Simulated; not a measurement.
CoO:

```xyz
4
Lattice="2.5705 0.0000 0.0000 0.0000 2.5705 0.0000 0.0000 0.0000 5.1411" Properties=species:S:1:pos:R:3 pbc="T T T"
Co    0.0000    0.0000    0.0000
Co    0.0000    0.0000    2.5705
O     1.2853    1.2853    1.2853
O     1.2853    1.2853    3.8558
```

Measurements of this composition are mostly on another form, of space group No. 225.

The cell isn't the ideal one: another cell of the same crystal, with 4 atoms.

Base run:

* Program: an electronic-structure code
* Functional: PBE
* Potentials or basis: built-in PAW
* Cutoff: 420 eV (not typed: the program's choice for these potentials)
* k mesh: 10 × 10 × 5
* Occupations: fermi-dirac, width 0.05 eV
* Spin: collinear spin, antiferromagnetic start
* Starting moments: [2.0, -2.0, 0.0, 0.0] μB
* Hubbard terms: Co d U = 8 eV

Its results: band gap on the k mesh 2.09 eV; pressure 28.5 GPa; net moment 0.00 μB per cell; site moments Co +2.65, -2.65; O -0.00, +0.00 μB.

Question: The run is repeated on the same cell with these changes: hubbard terms from Co d U = 8 eV to Co d U = 6 eV. What comes out?

Answer: Band gap on the k mesh 2.17 eV; pressure 24.6 GPa; net moment 0.00 μB per cell; site moments Co +2.59, -2.59; O -0.00, +0.00 μB.

Caveats: the magnetic or orbital state may not be the lowest; odd divisions of the mesh miss points on the zone boundary, where band edges often lie, so the gap on the mesh can be too wide; the pressure on the cell as given is tens of GPa (some runs).

A k mesh can miss the band edges.

Cost: of two timed runs behind this (inputs of 4 atoms), the shorter took 11 s of wall time and the longer 17 s, on 2 threads of Intel Xeon 6975P-C (Granite Rapids). Launch command: `dft run input.yaml --threads 2 --pin off --max-ram 5632MiB --backend cpu --events-out ev --progress --plain --runs-dir out`. The hosts were shared, and the program was a development build.
